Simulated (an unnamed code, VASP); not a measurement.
## MgGe: VASP beside the unnamed code

```
Mg Ge
1.0
     0.00000    2.78547    2.78547
     2.78547    0.00000    2.78547
     2.78547    2.78547    0.00000
Mg Ge
1 1
Direct
  0.00000 0.00000 0.00000
  0.50000 0.50000 0.50000
```

The cell was built by a generator and needn't be a form met in nature.

Alike in both runs: task single point; functional PBE; k mesh 8 × 8 × 8; occupations fermi-dirac, width 0.05 eV; no spin polarisation.

|  | VASP | unnamed code |
| --- | --- | --- |
| version | VASP 6.6.1 | unnamed code |
| potentials or method | VASP PAW PBE potentials, release 64 (Mg, Ge_d) | unnamed-code PAW soft_1 |
| plane-wave cutoff (eV) | 520 | 420 |
| valence electrons in the cell | 16 | 24 |

|  | VASP | unnamed code | unnamed code less VASP |
| --- | --- | --- | --- |
| gap on the k mesh at the Fermi level (eV) | none | none | - |
| pressure (GPa) | 0.6 | 0.8 | +0.11 |

A gap of «none» marks a metal or a gap that the smearing closes. The two sets of potentials don't hold the same shells in valence.

Cost of the runs:

- unnamed code: 0.94 s of wall time on 2 threads of an Arm Neoverse V1, started by `dft run input.yaml --threads 2 --pin off --max-ram 5632MiB --backend cpu --events-out ev --progress --plain --runs-dir out`.

Each time is that of a single run on a shared host, so it is rough. A run may also have computed things that aren't shown. The unnamed code was a development build.
